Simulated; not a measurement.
Theory: DFT PBE, scalar-relativistic, plane waves, PAW. All cells share a 420 eV cutoff and Γ-centred k meshes spaced about 0.3 Å⁻¹ or finer (0.25 for metals, 2π included). No spin polarisation.

All energies are static (0 K, no zero-point motion).

Two forms of Si2Sb2Te were relaxed alike.

A.

```
Si Sb Te
1.0
     2.03473    1.17475    8.51486
    -2.03473    1.17475    8.51486
     0.00000   -2.34950    8.51486
Si Sb Te
2 2 1
Direct
  0.59793 0.59793 0.59793
  0.40207 0.40207 0.40207
  0.21042 0.21042 0.21042
  0.78958 0.78958 0.78958
  0.00000 0.00000 0.00000
```

B.

```
Si Sb Te
1.0
     3.08197   -4.13952    0.00000
     3.08197    4.13952    0.00000
     0.00000    0.00000   11.98778
Si Sb Te
4 4 2
Direct
  0.30737 0.30737 0.59889
  0.69263 0.69263 0.59889
  0.30737 0.30737 0.40111
  0.69263 0.69263 0.40111
  0.00000 0.50000 0.73338
  0.50000 0.00000 0.26662
  0.00000 0.50000 0.26662
  0.50000 0.00000 0.73338
  0.00000 0.50000 0.00000
  0.50000 0.00000 0.00000
```

**Question.** Which is lower in energy, and by how much?

**Answer.** A is lower, by 43 meV/atom. A has space group R-3m (No. 166), 24.4 Å³/atom and no gap on its mesh; B has space group Cmmm (No. 65), 30.6 Å³/atom and no gap. Counting all near atoms (for each partner element, those within 1.25 times its shortest distance or 1.15 times the sum of covalent radii, where it is the nearest in units of that sum or under 1.3), A has Si 6, Sb 6, Te 6 and B has Si 4, Sb 5, Te 4. B holds Si–Si units of three or more atoms (shortest 2.37 Å); in A the shortest Si–Si distance is 4.07 Å. The denser one is the lower, and pressure would at first widen the difference. Even the lower one lies +0.21 eV/atom against the reference forms of the elements (uncorrected), so neither is stable at this level. Both come from trial cells of a structure search, whose lowest cell (Cmc2_1, 30.6 Å³/atom) lies 84 meV/atom below the lower of the two.

These runs have no spin–orbit coupling, which can matter for Sb and Te. Cells relaxed within their symmetry can be saddle points. Some structure types and database cells were kept out of the candidates from the start, so a known form may be missing.

Timing: 3 of the runs behind this (PBE cell relaxation; inputs of 5 to 10 atoms) took 2.1 to 4.4 min of wall time each, on one thread of Intel Xeon 6975P-C (Granite Rapids). Launch command: `dft run input.yaml --threads 1 --pin off --max-ram 2560MiB --backend cpu --events-out ev --progress --plain --runs-dir out`. The hosts were shared with other jobs. The program was a development build.
